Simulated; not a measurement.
Level of theory: DFT PBE, scalar-relativistic, plane waves, PAW. Settings: cutoff 420 eV, Γ-centred meshes spaced at most about 0.3 Å⁻¹, and about 0.25 Å⁻¹ or finer for metals (2π included), Gaussian smearing. No spin polarisation.

These are static total energies at zero pressure.

Two relaxed structures of Cs2Zr2Ru:

A.

```yaml
crystal:
  lattice:
    - [4.17980, 0.00000, 0.00000]
    - [-0.00036, 7.05154, 0.00000]
    - [-0.06287, -2.59581, 14.99230]
  atoms:
    - { symbol: Cs, position: [0.75385, 0.15494, 0.74856] }
    - { symbol: Cs, position: [0.25450, 0.70506, 0.87732] }
    - { symbol: Cs, position: [0.24615, 0.84506, 0.25144] }
    - { symbol: Cs, position: [0.74550, 0.29494, 0.12268] }
    - { symbol: Zr, position: [0.74925, 0.12643, 0.45100] }
    - { symbol: Zr, position: [0.24874, 0.47669, 0.41602] }
    - { symbol: Zr, position: [0.25075, 0.87357, 0.54900] }
    - { symbol: Zr, position: [0.75126, 0.52331, 0.58398] }
    - { symbol: Ru, position: [0.74937, 0.72722, 0.45760] }
    - { symbol: Ru, position: [0.25063, 0.27278, 0.54240] }
```

B.

```yaml
crystal:
  lattice:
    - [4.22418, 0.00000, 0.00000]
    - [-2.11209, 3.65824, 0.00000]
    - [0.00000, 0.00000, 13.59007]
  atoms:
    - { symbol: Cs, position: [0.33333, 0.66667, 0.67703] }
    - { symbol: Cs, position: [0.66667, 0.33333, 0.32297] }
    - { symbol: Zr, position: [0.33333, 0.66667, 0.07736] }
    - { symbol: Zr, position: [0.66667, 0.33333, 0.92264] }
    - { symbol: Ru, position: [0.00000, 0.00000, 0.00000] }
```

Question: Which would you expect to be lower, and how large is the difference?

Answer: A is lower, by 93 meV/atom. A has space group P-1 (No. 2), 44.2 Å³/atom and no gap on its mesh; B has space group P-3m1 (No. 164), 42.0 Å³/atom and no gap. Counting all near atoms (those within 1.25 times the shortest distance at each site; a plus sign parts nearer from farther groups; a slash parts the counts of unlike sites), A has Cs 8/13, Zr 3+1/3+3, Ru 6 and B has Cs 9+3, Zr 3+3, Ru 6. The lower one is the more open, so pressure narrows the difference. Even the lower one lies +0.19 eV/atom against the reference forms of the elements (uncorrected), so neither is stable at this level. Origin: A, invented, then shaken at random and relaxed again; B, invented.

Cells relaxed within their symmetry can be saddle points.
